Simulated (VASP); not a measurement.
# VASP inputs for ZnO (zincblende)

INCAR

```
PREC = Accurate
IBRION = -1
GGA = PE
SIGMA = 0.01
NBANDS = 16
EDIFF = 1E-8
ENCUT = 520
ISIF = 2
LEPSILON = .TRUE.
LASPH = .TRUE.
NSW = 0
LWAVE = .FALSE.
LCHARG = .FALSE.
LREAL = .FALSE.
ISMEAR = 0
NELM = 120
```

KPOINTS

```
KPOINTS created by Atomic Simulation Environment
0
Gamma
12 12 12
0 0 0
```

POSCAR

```
Zn O
 1.0000000000000000
     0.0000000000000000    2.2763938182494741    2.2763938182494741
     2.2763938182494741    0.0000000000000000    2.2763938182494741
     2.2763938182494741    2.2763938182494741    0.0000000000000000
 Zn  O
   1   1
Cartesian
  0.0000000000000000  0.0000000000000000 -0.0000000000000000
  1.1381969091247373  1.1381969091247373  1.1381969091247373
```

VASP ran with the recommended PBE PAW datasets (18 valence electrons in the cell).

Estimate the main results of this run.

ε∞ with local fields (xx, yy, zz) 5.86, 5.86, 5.86; mean Born charge by atom, in the order of the cell 2.15, -2.15 e.
